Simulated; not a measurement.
Theory: DFT PBE, scalar-relativistic, plane waves, PAW. All cells share a 420 eV cutoff and Γ-centred k meshes spaced about 0.3 Å⁻¹ or finer (0.25 for metals, 2π included). No spin polarisation.

These are static total energies at zero pressure.

Two relaxed structures of Sc2GeTe4:

A. Space group R3m (No. 160), trigonal, a = 4.109 Å, c = 43.920 Å. Around Sc on its first site lie 3 Te at 2.84 Å and 3 Te at 3.05 Å; Sc on its second site has 6 Te at 2.87–3.02 Å; Ge has 3 Te at 2.80 Å; Te on its first site has 3 Ge at 2.80 Å; Te on its second site is surrounded by 3 Sc at 2.84 Å; 2 more sites not described.

B. Space group R-3m (No. 166), trigonal, a = 4.181 Å, c = 42.451 Å. Sc is surrounded by 3 Te at 2.85 Å and 3 Te at 3.09 Å; Ge is surrounded by 6 Te at 2.99 Å; Te on its first site has 3 Sc at 2.85 Å; Te on its second site is surrounded by 3 Ge at 2.99 Å and 3 Sc at 3.09 Å.

Problem. Which arrangement of the elements on these sites is preferred, and by what margin?

Solution. They are level within the accuracy (6 meV/atom apart, with A the lower in these runs). The two share one framework of sites and differ in which element sits where. A has space group R3m (No. 160), 30.6 Å³/atom and no gap on its mesh; B has space group R-3m (No. 166), 30.6 Å³/atom and a gap of 0.90 eV. Counting Ge or Te atoms around Sc (for each partner element, those within 1.25 times its shortest distance or 1.15 times the sum of covalent radii, where it is the nearest in units of that sum or under 1.3), A and B both have Sc 6. Both come from trial cells of a structure search, whose lowest cell (C2/m, 30.3 Å³/atom) lies 19 meV/atom below the lower of the two.

Weakly bound directions are ill-defined at this level, which has no dispersion term (R3m, R-3m), and this can change margins and order among such cells. These runs have no spin–orbit coupling, which can matter for Te. Kohn–Sham gaps at this level usually fall short of measured ones. The missing spin–orbit coupling can work the other way here. The zero gap of R3m may come from the functional, which often closes small gaps, or the cell may be a true semimetal. Cells relaxed within their symmetry can be saddle points.

Time and hardware: 3 of the runs behind this (PBE cell relaxation; inputs of 7 atoms) took 2.6 to 10 min of wall time each, on 1 to 4 threads of Arm Neoverse V1. Launch command of the longest: `dft run input.yaml --threads 1 --pin off --max-ram 2560MiB --backend cpu --events-out ev --progress --plain --runs-dir out`. The hosts were shared, so the times are rough. The program was a development build.
